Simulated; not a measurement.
# Structures of CsAu$_{3}$: which is lowest?

Plane-wave DFT with scalar-relativistic PAW potentials, cutoff 420 eV, Γ-centred meshes chosen by cell and gap, Gaussian smearing with energies taken to zero width. Every cell was relaxed (cell and atoms) in a run of its own, within the symmetry of its start. Functional: PBE.

Relaxed structures (starts from databases or built by putting these elements on another compound's sites):
A. P6_3/mmc, 8 atoms in the computed cell, a = 8.113 Å, c = 4.550 Å; sites (symmetry × multiplicity) Cs -6m2 × 2, Au mm2 × 6; start: built
B. Fm-3m, 4 atoms in the computed cell, a = 7.550 Å; sites (symmetry × multiplicity) Cs m-3m × 4, Au -43m × 8 + m-3m × 4; start: built

**Question.** Rank them by energy. Could pressure change the order?

**Answer.**
| structure | group | E − E(lowest) (meV/atom) | V (Å³/atom) | gap on mesh (eV) |
| --- | --- | --- | --- | --- |
| A | P6_3/mmc | 0.0 | 32.42 | 0.00 |
| B | Fm-3m | 467 | 26.90 | 0.00 |

A is lowest, 467 meV/atom under B. B is denser by 5.52 Å³/atom, so pressure favours it: ΔE/ΔV, with ΔE in eV and 1 eV/Å³ = 160.2 GPa, gives about 14 GPa for equal enthalpy if both cells were rigid, a rough figure since the two compress differently. Other structures may lie lower than all of these, and vibrations aren't counted.

Spin-orbit coupling is left out, which matters for the bands of heavy elements.

Of two timed runs behind this (PBE cell relaxation; inputs of 4 to 8 atoms), the shorter needed 18 s of wall time and the longer 3.3 min, on one thread of Intel Xeon Platinum 8488C (Sapphire Rapids). Launch command: `dft run input.yaml --threads 1 --pin off --max-ram 2560MiB --backend cpu --events-out ev --progress --plain --runs-dir out`. The hosts were shared, so the times are rough. The program was a development build.
